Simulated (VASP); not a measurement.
## SmO: band structure with LDA

The system is SmO.

```
Sm O
1.0
     3.07984    0.00000    0.00000
     0.00000    3.07984    0.00000
     0.00000    0.00000    3.07984
Sm O
1 1
Direct
  0.00000 0.00000 0.00000
  0.50000 0.50000 0.50000
```

The cell comes from a database or a generator and needn't be the stable form of this composition.

```yaml
Program: VASP 6.6.1
Task: band structure
Functional: LDA
Potentials_or_basis: VASP PAW PBE potentials, release 64 (Sm, O)
Cutoff: 520 eV
k_mesh: 7 × 7 × 7
Occupations: fermi-dirac, width 0.05 eV
Spin: collinear spin, ferromagnetic start
Starting_moments: "[5.0, 0.0] μB"
Further_INCAR_settings: ALGO = Normal; EDIFF = 1e-06; NBANDS = 22
```

```
Pressure                                              : -11.8 GPa
Band gap along the path                               : none (metal or under the smearing width)
Net moment                                            : 5.95 μB per cell
Site moments                                          : Sm +5.65; O -0.07 μB
Valence electrons inside the program's atomic spheres : Sm 13.72; O 4.91
```

Levels at the corners of the path, in eV from the Fermi level:
Spin up:
| point | band 12 | band 13 | band 14 | band 15 | band 16 | band 17 |
| --- | --- | --- | --- | --- | --- | --- |
| Γ | -0.41 | -0.41 | 0.00 | 0.19 | 0.19 | 0.19 |
| X | -0.31 | -0.31 | -0.10 | 0.07 | 0.07 | 3.96 |
| X | -0.31 | -0.31 | -0.10 | 0.07 | 0.07 | 3.96 |
| M | -0.17 | -0.04 | 0.13 | 0.21 | 0.31 | 0.86 |
| M | -0.17 | -0.04 | 0.13 | 0.21 | 0.31 | 0.86 |
| Γ | -0.41 | -0.41 | 0.00 | 0.19 | 0.19 | 0.19 |
| Γ | -0.41 | -0.41 | 0.00 | 0.19 | 0.19 | 0.19 |
| R | -0.11 | -0.10 | -0.10 | -0.10 | 4.99 | 4.99 |
| R | -0.11 | -0.10 | -0.10 | -0.10 | 4.99 | 4.99 |
| X | -0.31 | -0.31 | -0.10 | 0.07 | 0.07 | 3.96 |
| M | -0.17 | -0.04 | 0.13 | 0.21 | 0.31 | 0.86 |
| R | -0.11 | -0.10 | -0.10 | -0.10 | 4.99 | 4.99 |
Spin down:
```csv
point,band 6,band 7,band 8,band 9,band 10,band 11
Γ,-3.12,-3.12,-3.12,-0.48,-0.48,2.39
X,-6.01,-3.83,-3.83,0.77,2.64,2.99
X,-6.01,-3.83,-3.83,0.77,2.64,2.99
M,-4.07,-4.07,-3.29,1.29,1.59,3.12
M,-4.07,-4.07,-3.29,1.29,1.59,3.12
Γ,-3.12,-3.12,-3.12,-0.48,-0.48,2.39
Γ,-3.12,-3.12,-3.12,-0.48,-0.48,2.39
R,-6.24,-6.24,-6.24,3.21,3.30,3.30
R,-6.24,-6.24,-6.24,3.21,3.30,3.30
X,-6.01,-3.83,-3.83,0.77,2.64,2.99
M,-4.07,-4.07,-3.29,1.29,1.59,3.12
R,-6.24,-6.24,-6.24,3.21,3.30,3.30
```

Run time: 29 s on 1 thread of Intel(R) Xeon(R) 6975P-C (Granite Rapids), on a shared host, peak memory 0.17 GiB.

Caveat: the magnetic or orbital state may not be the lowest; the PAW data sets were made with another functional, which shifts forces and pressure a little; spin-orbit coupling is left out, which moves the levels of the heavy elements; without U or exact exchange the f levels are misplaced, which can close gaps and shift moments and volumes. The state reached can hang on the start; a lower one may exist.
